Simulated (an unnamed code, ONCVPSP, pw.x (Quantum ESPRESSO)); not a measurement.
## pw.x on fcc Si: one setting changed

Potential: optimised norm-conserving Vanderbilt (ONCV), ONCVPSP 4.0.1.1 (patched build), PBEsol; core [Ne], reference 3s2 3p2; waves: 3s: rc 1.65 bohr, ncon 4, nbas 7, qcut 3.6 1/bohr, 2 projectors, debl 1.9 Ha; 3p: rc 1.85 bohr, ncon 4, nbas 7, qcut 4.2 1/bohr, 1 projector; d scattering state at 0.02 Ha: rc 1.65 bohr, ncon 4, nbas 9, qcut 5.3 1/bohr, local; local part: the d channel; core correction: polynomial model core, fcfact 0.25.

The reference run (k-mesh 15³, cutoffs 80/320 Ry, Fermi–Dirac 0.01 Ry, mixing_beta 0.4, conv_thr 1e-9, no spin) gives -0.11 GPa at 14.001 Å³/atom, where all-electron LAPW gives 0.43 GPa. This run, with its own iteration cap, changes degauss to 0.002.

```
&control
  calculation='scf', prefix='x', pseudo_dir='./', outdir='./tmp', tstress=.true., disk_io='none'
/
&system
  ibrav=0, nat=1, ntyp=1, ecutwfc=80, ecutrho=320, nbnd=9,
  occupations='smearing', smearing='fd', degauss=0.002
/
&electrons
  conv_thr=1e-09, mixing_beta=0.4, electron_maxstep=60
/
ATOMIC_SPECIES
Si 1.0 Si.UPF
CELL_PARAMETERS angstrom
  0.00000000 1.91297673 1.91297673
  1.91297673 0.00000000 1.91297673
  1.91297673 1.91297673 0.00000000
ATOMIC_POSITIONS crystal
Si 0.0000 0.0000 0.0000
K_POINTS automatic
15 15 15 0 0 0
```

```bash
pw.x < Si.scf.in > Si.scf.out
```

How does the run end?

It converges in 6 iterations; the free energy moves by +13.9 meV/atom and the pressure by -0.22 GPa. In a metal, with Fermi–Dirac smearing, F lies below its zero-width value by a term in the square of the width.

```
Message from routine setup:
     using ibrav=0 with symmetry is DISCOURAGED, use correct ibrav instead
     lattice parameter (alat)  =       5.1124  a.u.
     unit-cell volume          =      94.4834 (a.u.)^3
     number of electrons       =         4.00
     number of Kohn-Sham states=            9
     kinetic-energy cutoff     =      80.0000  Ry
     charge density cutoff     =     320.0000  Ry
     scf convergence threshold =      1.0E-09
     Exchange-correlation= PBESOL
     number of k points=   120  Fermi-Dirac smearing, width (Ry)=  0.0020
     iteration #  1     ecut=    80.00 Ry     beta= 0.40
     total energy              =      -9.69699430 Ry
     estimated scf accuracy    <       0.00447816 Ry
     iteration #  2     ecut=    80.00 Ry     beta= 0.40
     total energy              =      -9.69638721 Ry
     estimated scf accuracy    <       0.00132261 Ry
     iteration #  3     ecut=    80.00 Ry     beta= 0.40
     total energy              =      -9.69646836 Ry
     estimated scf accuracy    <       0.00000394 Ry
     iteration #  4     ecut=    80.00 Ry     beta= 0.40
     total energy              =      -9.69647070 Ry
     estimated scf accuracy    <          7.2E-09 Ry
     iteration #  5     ecut=    80.00 Ry     beta= 0.40
     total energy              =      -9.69647072 Ry
     estimated scf accuracy    <          1.2E-09 Ry
     iteration #  6     ecut=    80.00 Ry     beta= 0.40
     the Fermi energy is    11.0826 ev
!    total energy              =      -9.69647072 Ry
     estimated scf accuracy    <          4.4E-11 Ry
     smearing contrib. (-TS)   =      -0.00010417 Ry
     The total energy is F=E-TS. E is the sum of the following terms:
     one-electron contribution =       4.87611253 Ry
     hartree contribution      =       0.02701118 Ry
     xc contribution           =      -4.45319006 Ry
     ewald contribution        =     -10.14630021 Ry
     convergence has been achieved in   6 iterations
          total   stress  (Ry/bohr**3)                   (kbar)     P=       -3.29
     Message from routine punch:
     Nothing written, as per user request (disk_io='none')
```

The run took about 23 s on one core of a shared host (Neoverse-N1, 64 threads, 124 GiB, load 58).

The version of Quantum ESPRESSO was 7.5.
